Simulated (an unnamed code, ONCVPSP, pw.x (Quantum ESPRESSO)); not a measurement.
Equation-of-state test of one ONCV potential (phosphorus)

ONCVPSP 4.0.1.1 (patched build) input, shortened (lines: element, Z, core and valence counts, functional; n l f; lmax; l rc ep ncon nbas qcut; lloc lpopt rc5 dvloc0; l nproj debl; icmod fcfact rcfact), PBE, scalar-relativistic:

```
  P 15.00    3    2        4      upf
    1    0    2.00
    2    0    2.00
    2    1    6.00
    3    0    2.00
    3    1    3.00
    2
    0    1.70    0.00    4    8    3.50
    1    1.55    0.00    5    9    4.70
    2    1.60    0.06    3    7    5.20
    4    5    0.68    0.00
    0    2    3.30
    1    2    0.70
    2    2    3.50
    3    5.50    1.75
```

Crystal test: sc P in pw.x 7.5, no spin, 13³ k-points, Fermi–Dirac smearing 0.01 Ry, cutoffs 135/540 Ry. The reference is all-electron LAPW (unnamed code) with the same functional, mesh and smearing; V0 and B0 come from Birch–Murnaghan fits to the pressures at five volumes. Errors are pseudo minus all-electron; Δ is the rms difference of the E(V) curves that follow from these fits, minima aligned, over ±6 % about the mean V0. Mesh and smearing are coarse, so the numbers serve the comparison and aren't converged zero-temperature values; the lattice is a test structure that the element need not adopt.

| V (Å³/atom) | P all-electron (GPa) | P pseudo (GPa) |
| --- | --- | --- |
| 13.890 | 7.01 | 4.73 |
| 14.255 | 3.42 | 1.32 |
| 14.621 | 0.27 | -1.66 |
| 14.987 | -2.41 | -4.19 |
| 15.352 | -4.62 | -6.26 |

All-electron: a0 = 2.447 Å (V0 = 14.66 Å³/atom), B0 = 113.3 GPa.

Pseudopotential: mean pressure error (GPa): -1.94; a0 (Å): 2.433; a0 error (%): -0.57; B0 error (%): +3.6; Δ (meV/atom): 6.3. This is a poor potential for the solid.

Question: At the middle volume, how do free energy and pressure move when the wave cutoff is lowered (ecutrho kept at four times it)?

Answer:

```csv
cutoff (Ry),shift of F (meV/atom),shift of P (GPa)
61,+47.1,-0.64
81,+33.7,-0.06
108,+10.4,-0.69
```

The run at the middle volume (84 k-points, 6 iterations) took about 40 s on one core of a shared host (Neoverse-N1, 64 threads, 124 GiB, load 63).
